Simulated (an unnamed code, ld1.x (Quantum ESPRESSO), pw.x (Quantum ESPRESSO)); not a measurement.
**Equation-of-state test of one TM potential (Pt)**

```json
{"Element": "platinum", "Generator": "ld1.x (Quantum ESPRESSO) 7.5", "Type": "norm-conserving Troullier–Martins (Kleinman–Bylander form)", "Functional": "PBE", "Relativity": "scalar-relativistic", "Frozen core": "[Xe] 4f14", "Valence charge": "10", "Reference configuration": "5d9 6s1 6p0", "Partial waves": "6p (bound, empty): rc 2.45 bohr; 5d (bound): rc 1.55 bohr; 6s (bound): rc 1.85 bohr", "Local potential": "the s channel", "Core correction": "Bessel-smoothed model core inside 1.50 bohr"}
```

Atomic tests: cutoffs needed: 40 Ry and 70 Ry (the cutoffs (Ry, on a coarse ladder) from which the occupation-weighted sum of valence levels, in a spherical-Bessel basis at the reference potential, stays within 10 and 1 mRy of its value at 400 Ry); ghost test: no extra level below or beside the all-electron valence levels (p, d, s, f tested) (spherical-Bessel basis up to 400 Ry, 20 bohr box); largest excitation error: -350 meV (all-electron minus pseudo) for 5d7 6s0 6p0, out of 7 test configurations.

Crystal test: bcc Pt in pw.x 7.5, no spin, 15³ k-points, Fermi–Dirac smearing 0.01 Ry, cutoffs 85/340 Ry. The reference is all-electron LAPW (unnamed code) with the same functional, mesh and smearing; V0 and B0 come from Birch–Murnaghan fits to the pressures at five volumes. Errors are pseudo minus all-electron; Δ is the rms difference of the E(V) curves that follow from these fits, minima aligned, over ±6 % about the mean V0. Mesh and smearing are coarse, so the numbers serve the comparison and aren't converged zero-temperature values; the lattice is a test structure that the element need not adopt.

```json
{"V (Å³/atom)": "15.066", "P all-electron (GPa)": "13.63", "P pseudo (GPa)": "21.44"}
{"V (Å³/atom)": "15.463", "P all-electron (GPa)": "6.17", "P pseudo (GPa)": "13.16"}
{"V (Å³/atom)": "15.859", "P all-electron (GPa)": "-0.19", "P pseudo (GPa)": "6.08"}
{"V (Å³/atom)": "16.255", "P all-electron (GPa)": "-5.60", "P pseudo (GPa)": "0.05"}
{"V (Å³/atom)": "16.652", "P all-electron (GPa)": "-10.19", "P pseudo (GPa)": "-5.10"}
```

All-electron: a0 = 3.165 Å (V0 = 15.85 Å³/atom), B0 = 235.3 GPa.

Pseudopotential: mean pressure error (GPa): +6.36; a0 (Å): 3.192; a0 error (%): +0.86; B0 error (%): -3.0; Δ (meV/atom): 21.0. This is a poor potential for the solid.

Question: At the middle volume, how do free energy and pressure move when the wave cutoff is lowered (ecutrho kept at four times it)?

Answer:

```csv
cutoff (Ry),shift of F (meV/atom),shift of P (GPa)
38,+204.8,-15.34
51,+37.4,+0.09
68,+10.4,-0.60
```

The run at the middle volume (120 k-points, 7 iterations) took about 12 s on one core of a shared host (Neoverse-V2, 96 threads, 742 GiB, load 21).
